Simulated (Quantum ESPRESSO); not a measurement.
# TiAs (F-43m) in Quantum ESPRESSO: further runs, part 2 of 2

Quantum ESPRESSO 7.5. Earlier steps stand in the parts before.

### Step 3. Band structure, PBE, spin-orbit coupling, no magnetisation

File pw.in:

```
&CONTROL
  calculation = 'scf'
  prefix = 'pwscf'
  outdir = './tmp'
  pseudo_dir = './pseudo'
  tprnfor = .true.
  tstress = .true.
  disk_io = 'low'
/
&SYSTEM
  ibrav = 0
  nat = 2
  ntyp = 2
  ecutwfc = 84
  nbnd = 42
  occupations = 'smearing'
  smearing = 'fd'
  degauss = 0.00367493
  noncolin = .true.
  lspinorb = .true.
/
&ELECTRONS
  conv_thr = 4d-10
  electron_maxstep = 120
  mixing_beta = 0.5
/
ATOMIC_SPECIES
Ti    47.8670 Ti.upf
As    74.9216 As.upf
CELL_PARAMETERS angstrom
   0.0000000000    2.8815700000    2.8815700000
   2.8815700000    0.0000000000    2.8815700000
   2.8815700000    2.8815700000    0.0000000000
ATOMIC_POSITIONS angstrom
Ti     0.0000000000    0.0000000000    0.0000000000
As     4.3223550000    4.3223550000    4.3223550000
K_POINTS automatic
8 8 8 0 0 0
```

File bands.in:

```
&CONTROL
  calculation = 'bands'
  prefix = 'pwscf'
  outdir = './tmp'
  pseudo_dir = './pseudo'
  disk_io = 'low'
  verbosity = 'high'
/
&SYSTEM
  ibrav = 0
  nat = 2
  ntyp = 2
  ecutwfc = 84
  nbnd = 42
  occupations = 'smearing'
  smearing = 'fd'
  degauss = 0.00367493
  noncolin = .true.
  lspinorb = .true.
/
&ELECTRONS
  conv_thr = 1d-08
  electron_maxstep = 120
  mixing_beta = 0.5
  diago_full_acc = .true.
  startingwfc = 'random'
/
ATOMIC_SPECIES
Ti    47.8670 Ti.upf
As    74.9216 As.upf
CELL_PARAMETERS angstrom
   0.0000000000    2.8815700000    2.8815700000
   2.8815700000    0.0000000000    2.8815700000
   2.8815700000    2.8815700000    0.0000000000
ATOMIC_POSITIONS angstrom
Ti     0.0000000000    0.0000000000    0.0000000000
As     4.3223550000    4.3223550000    4.3223550000
K_POINTS crystal
60
 0.0000000000  0.0000000000  0.0000000000 1
 0.0625000000  0.0000000000  0.0625000000 1
 0.1250000000  0.0000000000  0.1250000000 1
 0.1875000000  0.0000000000  0.1875000000 1
 0.2500000000  0.0000000000  0.2500000000 1
 0.3125000000  0.0000000000  0.3125000000 1
 0.3750000000  0.0000000000  0.3750000000 1
 0.4375000000  0.0000000000  0.4375000000 1
 0.5000000000  0.0000000000  0.5000000000 1
 0.5000000000  0.0625000000  0.5625000000 1
 0.5000000000  0.1250000000  0.6250000000 1
 0.5000000000  0.1875000000  0.6875000000 1
 0.5000000000  0.2500000000  0.7500000000 1
 0.4375000000  0.3125000000  0.7500000000 1
 0.3750000000  0.3750000000  0.7500000000 1
 0.3375000000  0.3375000000  0.6750000000 1
 0.3000000000  0.3000000000  0.6000000000 1
 0.2625000000  0.2625000000  0.5250000000 1
 0.2250000000  0.2250000000  0.4500000000 1
 0.1875000000  0.1875000000  0.3750000000 1
 0.1500000000  0.1500000000  0.3000000000 1
 0.1125000000  0.1125000000  0.2250000000 1
 0.0750000000  0.0750000000  0.1500000000 1
 0.0375000000  0.0375000000  0.0750000000 1
 0.0000000000  0.0000000000  0.0000000000 1
 0.0625000000  0.0625000000  0.0625000000 1
 0.1250000000  0.1250000000  0.1250000000 1
 0.1875000000  0.1875000000  0.1875000000 1
 0.2500000000  0.2500000000  0.2500000000 1
 0.3125000000  0.3125000000  0.3125000000 1
 0.3750000000  0.3750000000  0.3750000000 1
 0.4375000000  0.4375000000  0.4375000000 1
 0.5000000000  0.5000000000  0.5000000000 1
 0.5250000000  0.4500000000  0.5250000000 1
 0.5500000000  0.4000000000  0.5500000000 1
 0.5750000000  0.3500000000  0.5750000000 1
 0.6000000000  0.3000000000  0.6000000000 1
 0.6250000000  0.2500000000  0.6250000000 1
 0.5833333333  0.2500000000  0.6666666667 1
 0.5416666667  0.2500000000  0.7083333333 1
 0.5000000000  0.2500000000  0.7500000000 1
 0.5000000000  0.2857142857  0.7142857143 1
 0.5000000000  0.3214285714  0.6785714286 1
 0.5000000000  0.3571428571  0.6428571429 1
 0.5000000000  0.3928571429  0.6071428571 1
 0.5000000000  0.4285714286  0.5714285714 1
 0.5000000000  0.4642857143  0.5357142857 1
 0.5000000000  0.5000000000  0.5000000000 1
 0.4821428571  0.4821428571  0.5357142857 1
 0.4642857143  0.4642857143  0.5714285714 1
 0.4464285714  0.4464285714  0.6071428571 1
 0.4285714286  0.4285714286  0.6428571429 1
 0.4107142857  0.4107142857  0.6785714286 1
 0.3928571429  0.3928571429  0.7142857143 1
 0.3750000000  0.3750000000  0.7500000000 1
 0.6250000000  0.2500000000  0.6250000000 1
 0.5937500000  0.1875000000  0.5937500000 1
 0.5625000000  0.1250000000  0.5625000000 1
 0.5312500000  0.0625000000  0.5312500000 1
 0.5000000000  0.0000000000  0.5000000000 1
```

Potentials or basis: PseudoDojo 0.4 FR PBE standard.

Run with:

```console
$ OMP_NUM_THREADS=1 pw.x -in pw.in > pw.out
$ OMP_NUM_THREADS=1 pw.x -in bands.in > bands.out
```

pw.out:

```text
This program is part of the open-source Quantum ESPRESSO suite
     for quantum simulation of materials; please cite
         "P. Giannozzi et al., J. Phys.:Condens. Matter 21 395502 (2009);
         "P. Giannozzi et al., J. Phys.:Condens. Matter 29 465901 (2017);
         "P. Giannozzi et al., J. Chem. Phys. 152 154105 (2020);
     in publications or presentations arising from this work. More details at

     Message from routine setup:
     using ibrav=0 with symmetry is DISCOURAGED, use correct ibrav instead

     G-vector sticks info
     --------------------
     sticks:   dense  smooth     PW     G-vecs:    dense   smooth      PW
     Sum        1369    1369    397                33487    33487    5209

     Using Slab Decomposition

     bravais-lattice index     =            0
     lattice parameter (alat)  =       7.7009  a.u.
     unit-cell volume          =     322.9343 (a.u.)^3
     number of atoms/cell      =            2
[... 433 lines left out ...]
   -25.8148 -25.8135 -25.7992 -25.7988 -25.3668 -25.3351 -24.7308 -24.7133
   -24.7066 -24.6996  -1.3127  -1.3024   5.4976   5.6023   5.8499   5.9831
     6.9665   6.9946   8.3689   8.3756   9.2465   9.2823   9.8190   9.8221
    10.2791  10.2933  11.0704  11.0737  15.7769  15.7881  17.0510  17.0706
    17.4146  17.4664

     the Fermi energy is     8.9539 ev

!    total energy              =    -330.82364542 Ry
     estimated scf accuracy    <          1.6E-10 Ry
     smearing contrib. (-TS)   =      -0.00140695 Ry
     internal energy E=F+TS    =    -330.82223847 Ry

     The total energy is F=E-TS. E is the sum of the following terms:
     one-electron contribution =    -185.40627669 Ry
     hartree contribution      =     101.36680778 Ry
     xc contribution           =     -64.93028706 Ry
     ewald contribution        =    -181.85248250 Ry

     convergence has been achieved in   9 iterations

     Forces acting on atoms (cartesian axes, Ry/au):

     atom    1 type  1   force =     0.00000000    0.00000000    0.00000000
     atom    2 type  2   force =     0.00000000   -0.00000000    0.00000000

     Total force =     0.000000     Total SCF correction =     0.000000

     Computing stress (Cartesian axis) and pressure

          total   stress  (Ry/bohr**3)                   (kbar)     P=        1.21
   0.00000822   0.00000000   0.00000000            1.21        0.00        0.00
   0.00000000   0.00000822   0.00000000            0.00        1.21        0.00
   0.00000000   0.00000000   0.00000822            0.00        0.00        1.21

=------------------------------------------------------------------------------=
   JOB DONE.
=------------------------------------------------------------------------------=
```

bands.out:

```text
This program is part of the open-source Quantum ESPRESSO suite
     for quantum simulation of materials; please cite
         "P. Giannozzi et al., J. Phys.:Condens. Matter 21 395502 (2009);
         "P. Giannozzi et al., J. Phys.:Condens. Matter 29 465901 (2017);
         "P. Giannozzi et al., J. Chem. Phys. 152 154105 (2020);
     in publications or presentations arising from this work. More details at
[... 1125 lines left out ...]
     7.1800   7.1800   8.3841   8.3841   9.8002   9.8002   9.8252   9.8252
    10.1494  10.1494  10.1762  10.1762  14.0972  14.0972  15.3797  15.3797
    20.9762  20.9762

=------------------------------------------------------------------------------=
   JOB DONE.
=------------------------------------------------------------------------------=
```

It took 9.5 min on 1 thread of Arm Neoverse V2, shared host; peak memory 0.39 GiB.

Results:

* Free energy: -4501.0850 eV
* Pressure: 0.1 GPa
* Band gap on the k mesh: none (metal or under the smearing width)

Levels at the corners of the path, in eV from the Fermi level:
```
point  band 23  band 24  band 25  band 26  band 27  band 28  band 29  band 30
    Γ    -2.46    -2.46    -2.46    -2.46     0.39     0.39     0.39     0.39
    X    -1.91    -1.91    -1.77    -1.77    -0.57    -0.57     0.85     0.85
    W    -3.10    -2.97    -1.99    -1.96    -0.58    -0.58     0.29     0.33
    K    -2.76    -2.71    -1.95    -1.94    -0.46    -0.45     0.51     0.53
    Γ    -2.46    -2.46    -2.46    -2.46     0.39     0.39     0.39     0.39
    L    -2.30    -2.30    -2.20    -2.20     0.57     0.57     0.60     0.60
    U    -2.76    -2.71    -1.95    -1.94    -0.46    -0.45     0.51     0.53
    W    -3.10    -2.97    -1.99    -1.96    -0.58    -0.58     0.29     0.33
    L    -2.30    -2.30    -2.20    -2.20     0.57     0.57     0.60     0.60
    K    -2.76    -2.71    -1.95    -1.94    -0.46    -0.45     0.51     0.53
    U    -2.76    -2.71    -1.95    -1.94    -0.46    -0.45     0.51     0.53
    X    -1.91    -1.91    -1.77    -1.77    -0.57    -0.57     0.85     0.85
```
